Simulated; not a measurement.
Method: DFT PBE, scalar-relativistic, plane waves, PAW. Settings: cutoff 420 eV, Γ-centred meshes spaced at most about 0.3 Å⁻¹, and about 0.25 Å⁻¹ or finer for metals (2π included), Gaussian smearing. No spin polarisation in the final relaxations.

Temperature and zero-point effects are left out.

Two relaxed structures of AlCl5:

A. Space group P6/mmm (No. 191), hexagonal, a = 5.407 Å, c = 7.426 Å. Around Al lie 6 Cl at 2.70 Å; Cl on a site of symmetry mmm is surrounded by 2 Al at 2.70 Å and 4 Cl at 2.70 Å; Cl on a site of symmetry -6m2 is surrounded by 3 Cl at 3.12 Å (long contacts).

B. Space group F-43m (No. 216), cubic, a = 8.224 Å. Al is surrounded by 16 Cl at 3.41–3.56 Å (long contacts); Cl on a site of symmetry 3m is surrounded by 6 Cl at 2.89–2.92 Å, 3 Cl at 3.41 Å and 3 Al at 3.41 Å (long contacts); around Cl on a site of symmetry -43m lie 12 Cl at 3.41 Å and 4 Al at 3.56 Å (long contacts).

Task: Which is lower in energy, and by how much?

Result: A is lower, by 196 meV/atom. A has space group P6/mmm (No. 191), 31.3 Å³/atom and no gap on its mesh; B has space group F-43m (No. 216), 23.2 Å³/atom and no gap. Counting Cl atoms around Al (those within 1.25 times the shortest such distance or 1.15 times the sum of covalent radii; the shortest distance is added where it is long for a bond), A has Al 6 from 2.7 Å and B has Al 16 from 3.4 Å. Even the lower one lies +0.27 eV/atom against the reference forms of the elements (uncorrected), so neither is stable at this level. Both come from invented guesses. A third cell relaxed alike, in P-62m, lies 0.88 eV/atom below the lower of the two.

No dispersion correction is applied, so the spacing and binding between layers, chains or molecules are poorly described (P6/mmm), and this can change margins and order among such cells. A magnetic state wasn't ruled out in cells without spin, among them P6/mmm, F-43m. Cells relaxed within their symmetry can be saddle points.

Run times: 3 of the runs behind this (PBE cell relaxation; inputs of 6 atoms) took 18 s to 2.5 min of wall time each, on one thread of Intel Xeon Platinum 8259CL (Skylake/Cascade Lake). Launch command: `dft run input.yaml --threads 1 --pin off --max-ram 2560MiB --backend cpu --events-out ev --progress --plain --runs-dir out`. The hosts were shared, so the times are rough. The program was a development build.
